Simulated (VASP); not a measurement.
# MoAs2 (Fm-3m) in VASP: a series of runs, part 2 of 2

VASP 6.6.1. The steps go on from the part before.

### 4 Phonons, PBEsol

Input file POSCAR:

```
MoAs2
1.0
    0.0000000000      3.0672300000      3.0672300000
    3.0672300000      0.0000000000      3.0672300000
    3.0672300000      3.0672300000      0.0000000000
Mo As
1 2
Direct
    0.0000000000      0.0000000000      0.0000000000
    0.2500000000      0.2500000000      0.2500000000
    0.7500000000      0.7500000000      0.7500000000
```

Input file INCAR.step1:

```
SYSTEM = MoAs2
ALGO = Normal ; EDIFF = 1E-8
EDIFFG = -0.002 ; ENCUT = 600
GGA = PS ; IBRION = 2
ISIF = 3 ; ISMEAR = 0
LASPH = .True. ; LCHARG = .False.
LREAL = .False. ; LWAVE = .False.
NELM = 60 ; NSW = 40
PREC = Accurate ; SIGMA = 0.02
```

Input file INCAR.step2:

```
SYSTEM = MoAs2
ALGO = Normal ; EDIFF = 1E-8
ENCUT = 600 ; GGA = PS
IBRION = 8 ; ISIF = 2
ISMEAR = 0 ; LASPH = .True.
LCHARG = .False. ; LREAL = .False.
LWAVE = .False. ; NELM = 60
NSW = 1 ; PREC = Accurate
SIGMA = 0.02
```

Input file KPOINTS:

```
k-points
0
Gamma
  6 6 6
  0 0 0
```

Potentials or basis: VASP PAW PBE potentials, release 64 (Mo_sv, As).

Command:

```
cat potpaw_PBE.64/Mo_sv/POTCAR potpaw_PBE.64/As/POTCAR > POTCAR
cp INCAR.step1 INCAR
mpirun -np 1 vasp_std > vasp.out
cp CONTCAR POSCAR
cp INCAR.step2 INCAR
mpirun -np 1 vasp_std > vasp.out
```

OUTCAR:

```text
SYSTEM = MoAs2
   EDIFF = 1E-8
   ENCUT = 600
   GGA = PS
   IBRION = 8
   ISIF = 2
   ISMEAR = 0
   LASPH = .True.
   LREAL = .False.
   NELM = 60
   NSW = 1
   PREC = Accurate

 ion  position               nearest neighbor table
   1  0.000  0.000  0.000-   3 2.62   3 2.62   3 2.62   2 2.62   3 2.62   2 2.62   2 2.62   2 2.62

   2  0.250  0.250  0.250-   1 2.62   1 2.62   1 2.62   1 2.62
   3  0.750  0.750  0.750-   1 2.62   1 2.62   1 2.62   1 2.62

  LATTYP: Found a face centered cubic cell.
 ALAT       =     6.0579670246

  Lattice vectors:

[... 561 lines left out ...]
  3X     0.510034   -0.000000   -0.000000    4.597043    0.000000    0.000000   -5.107077    0.000000    0.000000
  3Y    -0.000000    0.510034    0.000000    0.000000    4.597043    0.000000    0.000000   -5.107077    0.000000
  3Z    -0.000000    0.000000    0.510034    0.000000    0.000000    4.597043    0.000000    0.000000   -5.107077

 Eigenvectors and eigenvalues of the dynamical matrix
 ----------------------------------------------------

   1 f  =    5.626316 THz    35.351186 2PiTHz  187.673702 cm-1    23.268563 meV
             X         Y         Z           dx          dy          dz
      0.000000  0.000000  0.000000     0.000000   -0.000000    0.000000
      1.514492  1.514492  1.514492     0.027611   -0.706568    0.000000
      4.543475  4.543475  4.543475    -0.027611    0.706568   -0.000000
[... 43 lines left out ...]
   9 f/i=    0.068370 THz     0.429582 2PiTHz    2.280581 cm-1     0.282756 meV
             X         Y         Z           dx          dy          dz
      0.000000  0.000000  0.000000    -0.459538    0.414433    0.203197
      1.514492  1.514492  1.514492    -0.378565    0.341408    0.167392
      4.543475  4.543475  4.543475    -0.378565    0.341408    0.167392

--------------------------------------------------------------------------------------------------------

 ELASTIC MODULI CONTR FROM IONIC RELAXATION (kBar)
 Direction    XX          YY          ZZ          XY          YZ          ZX
 --------------------------------------------------------------------------------
 XX          -0.0000     -0.0000     -0.0000      0.0000     -0.0000      0.0000
 YY          -0.0000     -0.0000      0.0000      0.0000     -0.0000     -0.0000
 ZZ          -0.0000      0.0000     -0.0000     -0.0000     -0.0000      0.0000
 XY           0.0000      0.0000     -0.0000   -830.0738      0.0000     -0.0000
 YZ          -0.0000     -0.0000     -0.0000      0.0000   -830.0738      0.0000
 ZX           0.0000     -0.0000      0.0000     -0.0000      0.0000   -830.0738
 --------------------------------------------------------------------------------
```

OUTCAR.step1:

```text
SYSTEM = MoAs2
   EDIFF = 1E-8
   EDIFFG = -0.002
   ENCUT = 600
   GGA = PS
   IBRION = 2
   ISIF = 3
   ISMEAR = 0
   LASPH = .True.
   LREAL = .False.
   NELM = 60
   NSW = 40
   PREC = Accurate
[... 385 lines left out ...]
 cond. band min:       7.3753848301   @ k =   0.5000   0.3333   0.0000
 fundamental gap:      0.0280859625
 Fermi energy:         7.3667144510

 k-point     1 :       0.0000    0.0000    0.0000
  band No.  band energies     occupation
      1     -53.1785      2.00000
      2     -27.3543      2.00000
      3     -27.3543      2.00000
      4     -27.3543      2.00000
      5      -6.2834      2.00000
      6      -0.2711      2.00000
[... 323 lines left out ...]
  FREE ENERGIE OF THE ION-ELECTRON SYSTEM (eV)
  ---------------------------------------------------
  free  energy   TOTEN  =       -21.1941939415 eV

  energy  without entropy=      -21.1923132042  energy(sigma->0) =      -21.19325357

 reached required accuracy - stopping structural energy minimisation
```

Run time: 2.8 min. Hardware: 1 thread of Intel Xeon 6975P-C (Granite Rapids), shared host; peak memory 0.31 GiB.

Results:

| Property | Result |
| --- | --- |
| Relaxed volume | 18.53 Å³/atom |
| Relaxed cell | a = 4.284 Å, b = 4.284 Å, c = 4.284 Å, α = 60.00°, β = 60.00°, γ = 60.00° |
| Space group after relaxing (to 0.05 Å) | Fm-3m (No. 225) |
| Highest phonon frequency at Γ, LO-TO splitting left out | 188 cm⁻¹ |

The path:
| step | energy change (eV) | largest force (eV/Å) | pressure (GPa) | volume (Å³) |
| --- | --- | --- | --- | --- |
| 1 | 0.0000 | 0.0000 | -4.54 | 57.71 |
| 2 | 0.0118 | 0.0000 | 6.36 | 53.28 |
| 3 | -0.0321 | 0.0000 | -0.02 | 55.59 |
| 4 | -0.0321 | 0.0000 | 0.08 | 55.55 |
| 5 | -0.0321 | 0.0000 | -0.09 | 55.62 |
| 6 | -0.0321 | 0.0000 | 0.00 | 55.58 |

Final structure:
```yaml
crystal:
  lattice:
    - [0.00000, 3.02898, 3.02898]
    - [3.02898, 0.00000, 3.02898]
    - [3.02898, 3.02898, 0.00000]
  atoms:
    - { symbol: Mo, position: [0.00000, 0.00000, 0.00000] }
    - { symbol: As, position: [0.25000, 0.25000, 0.25000] }
    - { symbol: As, position: [0.75000, 0.75000, 0.75000] }
```

Phonon frequencies in cm⁻¹ (negative: imaginary):
| q point | frequencies |
| --- | --- |
| (0.000, 0.000, 0.000) | -2 -2 -2 66 66 66 188 188 188 |

Caveat: the PAW data sets were made with another functional, which shifts forces and pressure a little.

### 5 Elastic constants, PBEsol

POSCAR is that of step 4.

Input file INCAR.step1:

```
  ALGO = Normal
  EDIFF = 1E-8
  EDIFFG = -0.002
  ENCUT = 600
  GGA = PS
  IBRION = 2
  ISIF = 3
  ISMEAR = 0
  LASPH = True
  LCHARG = False
  LREAL = False
  LWAVE = False
  NELM = 100
  NSW = 40
  PREC = Accurate
  SIGMA = 0.02
```

Input file INCAR.step2:

```
  ALGO = Normal
  EDIFF = 1E-8
  ENCUT = 600
  GGA = PS
  IBRION = 6
  ISIF = 3
  ISMEAR = 0
  LASPH = True
  LCHARG = False
  LREAL = False
  LWAVE = False
  NELM = 100
  NFREE = 2
  NSW = 1
  POTIM = 0.015
  PREC = Accurate
  SIGMA = 0.02
```

Input file KPOINTS:

```
k-points
0
Gamma
  6 6 6
```

Command:

```
cat potpaw_PBE.64/Mo_sv/POTCAR potpaw_PBE.64/As/POTCAR > POTCAR
cp INCAR.step1 INCAR
mpirun -np 1 vasp_std > vasp.out
cp CONTCAR POSCAR
cp INCAR.step2 INCAR
mpirun -np 1 vasp_std > vasp.out
```

Wall time 6.1 min (1 thread of Intel Xeon 6975P-C (Granite Rapids), shared host); peak memory 0.31 GiB.

Results (log left out):

```
Relaxed volume                                          : 18.53 Å³/atom
Relaxed cell                                            : a = 4.284 Å, b = 4.284 Å, c = 4.284 Å, α = 60.00°, β = 60.00°, γ = 60.00°
Space group after relaxing (to 0.05 Å)                  : Fm-3m (No. 225)
Elastic constants C11, C12, C44                         : 104, 151, -23 GPa
Voigt bulk modulus                                      : 135 GPa
Highest phonon frequency at Γ, LO-TO splitting left out : 187 cm⁻¹
```

Step by step:
| step | energy change (eV) | largest force (eV/Å) | pressure (GPa) | volume (Å³) |
| --- | --- | --- | --- | --- |
| 1 | 0.0000 | 0.0000 | -4.54 | 57.71 |
| 2 | 0.0118 | 0.0000 | 6.36 | 53.28 |
| 3 | -0.0321 | 0.0000 | -0.02 | 55.59 |
| 4 | -0.0321 | 0.0000 | 0.08 | 55.55 |
| 5 | -0.0321 | 0.0000 | -0.09 | 55.62 |
| 6 | -0.0321 | 0.0000 | 0.00 | 55.58 |

Final structure:
```
Mo As
1.0
     0.00000    3.02898    3.02898
     3.02898    0.00000    3.02898
     3.02898    3.02898    0.00000
Mo As
1 2
Direct
  0.00000 0.00000 0.00000
  0.25000 0.25000 0.25000
  0.75000 0.75000 0.75000
```

Phonon frequencies in cm⁻¹ (negative: imaginary):
| q point | frequencies |
| --- | --- |
| (0.000, 0.000, 0.000) | -6 -6 -6 35 35 35 187 187 187 |

Elastic tensor in Voigt notation (GPa, in the Cartesian axes of the cell as first typed):
```
104 151 151   0   0   0
151 104 151   0   0   0
151 151 104   0   0   0
  0   0   0 -23   0   0
  0   0   0   0 -23   0
  0   0   0   0   0 -23
```

Clamped-ion elastic tensor (GPa):
```
104 151 151   0   0   0
151 104 151   0   0   0
151 151 104   0   0   0
  0   0   0  57   0   0
  0   0   0   0  57   0
  0   0   0   0   0  57
```

Caveat: the elastic tensor has a negative eigenvalue, so either the cell is unstable as it stands or the mesh is too thin; the PAW data sets were made with another functional, which shifts forces and pressure a little.

### 6 Summary

```tsv
task	cell	k mesh	cutoff (eV)	ions in elastic constants	gap on the mesh (eV)	pressure (GPa)
electric field gradients	as given	8 × 8 × 8	520	-	none	-4.6
core levels	as given	8 × 8 × 8	520	-	none	-4.6
phonons	relaxed	6 × 6 × 6	600	-	-	-
elastic constants	relaxed	6 × 6 × 6	600	relaxed	-	-
```

Alike in all rows: level PBEsol; potentials or basis VASP PAW PBE potentials, release 64 (Mo_sv, As); no spin polarisation; smearing gaussian 0.02 eV.

Caveats: the PAW data sets were made with another functional, which shifts forces and pressure a little; the elastic tensor has a negative eigenvalue, so either the cell is unstable as it stands or the mesh is too thin (some runs).

Absolute energies hang on the potentials; compare differences alone.
